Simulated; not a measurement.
## LaSc2N3 (ordering on rocksalt) by several functionals

All numbers come from a plane-wave code. (Calculated; non-magnetic; the phase may be known or hypothetical.)

Structure: LaSc2N3, ordered on the rocksalt lattice (I4/mmm) with 6 atoms a cell, at its r2SCAN minimum. Sc has 6 N at 2.09–2.55 Å; N has 5 Sc at 2.09–2.43 Å and 1 La at 2.57 Å; N has 4 La at 2.43 Å and 2 Sc at 2.55 Å; La has 6 N at 2.43–2.57 Å.

Space group I4/mmm (No. 139). a = 3.438 Å, b = 3.438 Å, c = 14.409 Å, α = 90.00°, β = 90.00°, γ = 90.00°
```tsv
atom	site	symmetry	x	y	z
Sc	4e	4mm	0.5000	0.5000	0.3233
N	4e	4mm	0.5000	0.5000	0.1786
N	2a	4/mmm	0.0000	0.0000	0.0000
La	2b	4/mmm	0.5000	0.5000	0.0000
```

Relaxed lattice by functional, symmetry kept:
```
functional    k mesh  a (Å)   c (Å)  volume (Å³/atom)
       PBE  10×10×10  3.440  14.469             14.27
    r2SCAN  10×10×10  3.438  14.409             14.19
```

Band edges at fixed r2SCAN geometry:
```json
{"level": "PBE", "k mesh": "10×10×10", "gap (eV)": "none (overlap 0.61)", "kind": "–", "edges": "–", "least direct gap (eV)": "–"}
{"level": "PBE+SOC", "k mesh": "10×10×10", "gap (eV)": "none (overlap 0.55)", "kind": "–", "edges": "–", "least direct gap (eV)": "–"}
{"level": "r2SCAN", "k mesh": "10×10×10", "gap (eV)": "none (overlap 0.46)", "kind": "–", "edges": "–", "least direct gap (eV)": "–"}
```
All runs use a smearing of 0.02 eV.
Wave cutoffs: 420 eV, 500 eV (r2SCAN).

With r2SCAN the bands overlap by 0.46 eV (counted from 1, band 24 peaks at X and band 25 bottoms out at M): no gap. With PBE+SOC the bands overlap by 0.55 eV (counted from 1, band 48 peaks at P and band 49 bottoms out at M): no gap.

No level opens a gap, but no hybrid is among them, and semilocal functionals can close a real gap.

Only the levels marked +SOC include spin-orbit coupling.

Where bands overlap the cell is a metal at that level, and these k meshes limit energies, forces and stress.

Run times: 5 timed runs behind this (inputs of 6 atoms) took 9.2 to 71 s of wall time each (median 15 s), on 2 threads of AMD EPYC 7R13 (Zen 3), plus one NVIDIA H100 GPU for one of the runs. Among them: PBE band structure, 9.2 s on 2 threads; r2SCAN single point, 15 s on 2 threads; r2SCAN relaxation, 70 s on 2 threads; PBE relaxation, 71 s on 2 threads. The times give a sense of scale, and aren't a controlled comparison. The hosts were shared, so the times are rough. The program was a development build.
